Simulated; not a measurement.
**5 guesses for Na2V2Te3 and where they end**

Computed with an electronic-structure code, DFT PBE, scalar-relativistic, plane waves, PAW. All cells share a 420 eV cutoff and Γ-centred k meshes spaced about 0.3 Å⁻¹ or finer (0.25 for metals, 2π included). Collinear spin in cells that started with moments and kept them past the coarse steps, no spin elsewhere.

Each guess was relaxed in cell and atoms at zero pressure, within the symmetry of its start. These are static total energies at zero pressure. Coordination counts Te atoms around Na and V (those within 1.25 times the shortest such distance or 1.15 times the sum of covalent radii; a plus sign parts nearer from farther groups; a slash parts the counts of unlike sites).

```tsv
guess	made from	start group	V start (Å³/atom)	end group	V end (Å³/atom)	coordination at the end	gap on mesh (eV)	largest moment (μB)	E over the lowest end (meV/atom)
1	random cell	P6/mmm	29.9	P6/mmm	27.0	Na 3+2, V 1+6	0	-	55
2	random cell	P-6m2	28.8	?	?	?	?	?	?
3	random cell	P-3m1	27.7	P-3m1	31.3	Na 3+1, V 1+3	0	2.5	0
4	random cell	P4mm	24.9	P4/mmm	30.4	Na 4, V 1+4	0	2.5	6
5	random cell	P4/mmm	27.1	P4/mmm	34.1	Na 2, V 5	0	-	55
```

Guess 2 as it starts:

```
CELL_PARAMETERS angstrom
4.63833 0.00000 0.00000
-2.31917 4.01692 0.00000
0.00000 0.00000 10.80792
ATOMIC_POSITIONS crystal
Na 0.66667 0.33333 0.76981
Na 0.66667 0.33333 0.23019
V 0.00000 0.00000 0.50000
V 0.33333 0.66667 0.00000
Te 0.00000 0.00000 0.19297
Te 0.00000 0.00000 0.80703
Te 0.33333 0.66667 0.50000
```

Problem. Fill in the missing row: what does this guess relax into, and where does it rank?

Solution. It ends in space group P-6m2 (No. 187), with a = 4.642 Å, c = 9.598 Å, 25.6 Å³/atom and no gap, with moments up to 2.9 μB. It lies 1 meV/atom over the lowest end, within the noise of guess 3 and within the noise of guess 4. Counting Te atoms around Na and V, this end has Na 3+3, V 3+2/6 and the lowest (guess 3) has Na 3+1, V 1+3.

```cif
data_structure
_symmetry_space_group_name_H-M 'P-6m2'
_symmetry_Int_Tables_number 187
_cell_length_a 4.6421
_cell_length_b 4.6421
_cell_length_c 9.5984
_cell_angle_alpha 90.000
_cell_angle_beta 90.000
_cell_angle_gamma 120.000
_cell_volume 179.13
loop_
_atom_site_label
_atom_site_type_symbol
_atom_site_symmetry_multiplicity
_atom_site_Wyckoff_symbol
_atom_site_fract_x
_atom_site_fract_y
_atom_site_fract_z
_atom_site_occupancy
Na1 Na 2 i 0.66667 0.33333 0.69859 1
V1 V 1 b 0.00000 0.00000 0.50000 1
V2 V 1 c 0.33333 0.66667 0.00000 1
Te1 Te 2 g 0.00000 0.00000 0.17056 1
Te2 Te 1 d 0.33333 0.66667 0.50000 1
```

Formation energies are uncorrected and refer to the elements' standard structures at the same level.

Problem. Is the lowest end bound against the elements?

Solution. Yes: its formation energy is −0.15 eV/atom. Whether it is stable depends on the other phases of the system, which aren't compared here.

The k mesh leaves some 4 meV/atom of noise in the energy of each metallic cell. Spin–orbit coupling, which can matter for Te, is left out. The zero gap of P6/mmm may come from the functional, which often closes small gaps, or the cell may be a true semimetal. The reference form of Te is held partly by dispersion forces, which this level lacks. Another magnetic order may lie lower. Trial moments died out on the coarse mesh in P4/mmm and P6/mmm; another magnetic start might hold. Cells relaxed within their symmetry can be saddle points. A lower structure may well exist outside this small set. Some structure types and database cells were kept out of the candidates from the start, so a known form may be missing.

Time and hardware: 10 of the runs behind this (inputs of 7 atoms; 1 unconverged or failed) lasted 58 s to 16 min of wall time each (median 3.9 min), on one thread of Arm Neoverse V1. Launch command: `dft run input.yaml --threads 1 --pin off --max-ram 2560MiB --backend cpu --events-out ev --progress --plain --runs-dir out`. The hosts were shared with other jobs. The program was a development build.
